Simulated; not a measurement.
BeBr2: reading a single point

```
Br Be
1.0
    -0.00834   -0.00603    5.58705
     5.64016    0.02141   -0.00838
     2.84425    5.23760   -2.80337
Br Be
4 2
Cartesian
  1.3284 1.0622 -0.0194
  7.4794 3.9140 2.8123
  3.9535 3.8860 0.3165
  4.2314 1.0203 2.6539
  8.3304 5.0869 -1.4169
  5.7510 0.2477 4.0446
```

The numbers come from plane-wave PAW DFT: r2SCAN, no spin polarisation, 500 eV, 4×4×4 Γ-centred k points, fermi-dirac occupations (width 0.1 eV). Nothing was relaxed.

(1) Is there a gap, and of what kind?

(2) What is the formation energy?

(3) Is the cell too large or too small?

(4) Give the Bader charges.

(5) Where is the largest force?

Origin: a strained cell with displaced atoms, so it need not be a known compound. Caveats: atoms or cell far from equilibrium.

Results:

(1) The gap is 5.04 eV, indirect (the least direct gap found is 5.05 eV). A semilocal functional usually gives too small a gap.

(2) -1.02 eV an atom against the elements' usual phases (free molecules for gases, crystals otherwise, with no correction for O₂ or N₂), so it is bound against them; other compounds may still compete. Relaxing would lower it.

(3) The pressure is 1.3 GPa (compression positive), so with the atoms held at these fractions the cell would first expand; the forces are large, so a full relaxation may end otherwise. The principal stresses -2.6, 1.1, 5.2 GPa differ, so its shape would change too.

(4) Bader charges in e: Be +1.69, Br -0.84. In the mean Be gives up most and Br takes most.

(5) The largest is on Br3: 1.56 eV/Å, components (0.22, 0.27, -1.53). It makes 112° with the line to a nearest neighbour, Be6 at 2.09 Å.

Cost: the run behind this (6 atoms in its input) needed 82 s (wall time) on 2 threads (processor not recorded). The command was `dft run input.yaml --threads 2 --pin off --max-ram 2560MiB --backend cpu --events-out ev --progress --plain --runs-dir out`. The program was a development build.
